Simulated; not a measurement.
Equation of state of phosphorus, diamond

Level of theory: DFT, revPBE, plane waves (420 eV) with PAW, scalar-relativistic. (PAW data from PBE, frozen cores regenerated.)

The cell is scaled uniformly from the relaxed one, with fractional coordinates and shape fixed. Energies are extrapolated to zero smearing, pressures are those at the given smearing. Magnetic state: spin not included.

```csv
V (Å³/atom),E − E₀ (meV/atom),P (GPa)
18.537,46.6,6.65
19.379,19.4,4.01
20.222,4.7,1.87
21.064,0.2,0.08
21.907,4.0,-1.46
22.750,15.3,-2.81
23.592,33.2,-4.00
```

Q: Fit a third-order Birch-Murnaghan equation.

A: V₀ = 21.07 Å³/atom, B₀ = 41 GPa, B₀′ = 3.1.

Cost: 7 timed runs behind this (revPBE equation of state; inputs of 2 atoms) took 0.62 to 0.95 s of wall time each (median 0.65 s), on 2 threads (processor not recorded). The program was a development build.
